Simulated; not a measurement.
Method: DFT PBE, scalar-relativistic, plane waves, PAW. All cells share a 420 eV cutoff and Γ-centred k meshes spaced about 0.3 Å⁻¹ or finer (0.25 for metals, 2π included). No spin polarisation.

Relaxed forms of Be3Se2O:

Cell 1. Space group P-62m (No. 189), hexagonal, a = 5.774 Å, c = 5.401 Å. Be has 1 O at 1.55 Å and 2 Se at 2.14 Å; Se has 3 Be at 2.14 Å; O has 3 Be at 1.55 Å.

Cell 2. Space group I-4m2 (No. 119), tetragonal, a = 3.399 Å, c = 13.847 Å. Be on a site of symmetry -4m2 is surrounded by 4 Se at 2.17 Å; Be on a site of symmetry 2mm has 2 O at 1.85 Å and 2 Se at 2.20 Å; around Se lie 4 Be at 2.17–2.20 Å; around O lie 4 Be at 1.85 Å.

Cell 3. Space group Cmc2_1 (No. 36), orthorhombic, a = 10.147 Å, b = 5.740 Å, c = 5.442 Å. Be on a site of symmetry 1 is surrounded by 1 O at 1.67 Å and 3 Se at 2.23–2.26 Å; Be on a site of symmetry m has 2 O at 1.74–1.80 Å and 2 Se at 2.26 Å; Se is surrounded by 4 Be at 2.23–2.26 Å; around O lie 4 Be at 1.67–1.80 Å.

Their energies and Kohn–Sham gaps, in order of energy:

```tsv
row	ΔE (meV/atom)	gap on mesh (eV)
a	0	3.04
b	42	2.88
c	131	2.04
```

Problem. Which row belongs to which cell?

Solution. Row a is cell 3, row b is cell 1, row c is cell 2. Counting O or Se atoms around Be (for each partner element, those within 1.25 times its shortest distance or 1.15 times the sum of covalent radii, where it is the nearest in units of that sum or under 1.3): cell 1 (P-62m, 26.0 Å³/atom) has Be 3; cell 2 (I-4m2, 13.3 Å³/atom) has Be 4; cell 3 (Cmc2_1, 13.2 Å³/atom) has Be 4.

Gaps are read on each cell's k mesh and can be smaller between its points; Kohn–Sham gaps at this level usually fall short of measured ones. Weakly bound directions are ill-defined at this level, which has no dispersion term (P-62m), and this can change margins and order among such cells. With atoms moved at random, cell 3 came back. Cell 1 and cell 2 had no clear such test and can be saddle points.

Timing: 3 of the runs behind this (PBE cell relaxation; inputs of 6 to 12 atoms) took 26 s to 3 min of wall time each, on one thread of Arm Neoverse V2. Launch command: `dft run input.yaml --threads 1 --pin off --max-ram 2560MiB --backend cpu --events-out ev --progress --plain --runs-dir out`. The hosts were shared, so the times are rough. The program was a development build.
